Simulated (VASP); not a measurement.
Set up this calculation in VASP 6.6.1, as the native input.

* Task: work function
* Functional: PBE
* Potentials or basis: VASP PAW PBE potentials, release 64 (Cr_pv)
* Cutoff: 520 eV
* k mesh: 9 × 6 × 1
* Occupations: methfessel-paxton, width 0.1 eV
* Spin: no spin polarisation
* Dipole correction: yes
* Further INCAR settings: ALGO = Normal; EDIFF = 1e-06

The structure of Cr lies in POSCAR:

```
Cr
1.0
    3.8928208300      0.0000000000      0.0000000000
    0.0000000000      5.5052800000      0.0000000000
    0.0000000000      0.0000000000     30.8327709000
Cr
16
Direct
    1.0000000000      0.7500000000      0.3986359300
    0.5000000000      0.5000000000      0.3986359300
    1.0000000000      0.2500000000      0.3986359300
    0.5000000000      0.0000000000      0.3986359300
    1.0000000000      0.5000000000      0.4662130700
    0.5000000000      0.2500000000      0.4662130700
    1.0000000000      0.0000000000      0.4662130700
    0.5000000000      0.7500000000      0.4662130700
    1.0000000000      0.2500000000      0.5337902200
    0.5000000000      1.0000000000      0.5337902200
    0.0000000000      0.7500000000      0.5337902200
    0.5000000000      0.5000000000      0.5337902200
    1.0000000000      0.0000000000      0.6013640700
    0.5000000000      0.7500000000      0.6013640700
    0.0000000000      0.5000000000      0.6013640700
    0.5000000000      0.2500000000      0.6013640700
```

The cell was built by a generator and needn't be a form met in nature.

The input as run:

INCAR

```
ALGO     = Normal         # electronic algorithm
DIPOL    = 0.5 0.5 0.500
EDIFF    = 1E-6           # SCF threshold, eV
ENCUT    = 520            # plane-wave cutoff, eV
GGA      = PE             # functional
IDIPOL   = 3            
ISIF     = 2              # what is computed and relaxed
ISMEAR   = 1              # smearing method
KPAR     = 4            
LASPH    = T              # aspherical terms in the spheres
LCHARG   = T              # write CHGCAR
LDIPOL   = T            
LREAL    = F              # projectors in reciprocal space
LVACPOTAV= T            
LVHAR    = T            
LWAVE    = F              # write WAVECAR
NELM     = 100            # most SCF steps
PREC     = Accurate       # precision mode
SIGMA    = 0.1            # smearing width, eV
```

KPOINTS

```
k-points
0
Gamma
  9 6 1
```

Potentials or basis: VASP PAW PBE potentials, release 64 (Cr_pv).

Command:

```bash
$ cat potpaw_PBE.64/Cr_pv/POTCAR > POTCAR
$ mpirun -np 4 vasp_std > vasp.out
```

It gave:

```yaml
Largest_force: 0.447 eV/Å
Band_gap_on_the_k_mesh: none (metal or under the smearing width)
Work_function_of_the_upper_face: 5.09 eV
Work_function_of_the_lower_face: 5.11 eV
```

Caveat: the run has no spin polarisation.

Run time: 30 min on 4 MPI ranks on AMD EPYC 7R43 64-Core Processor (Zen 3), on a shared host, peak memory 1.4 GiB a rank.
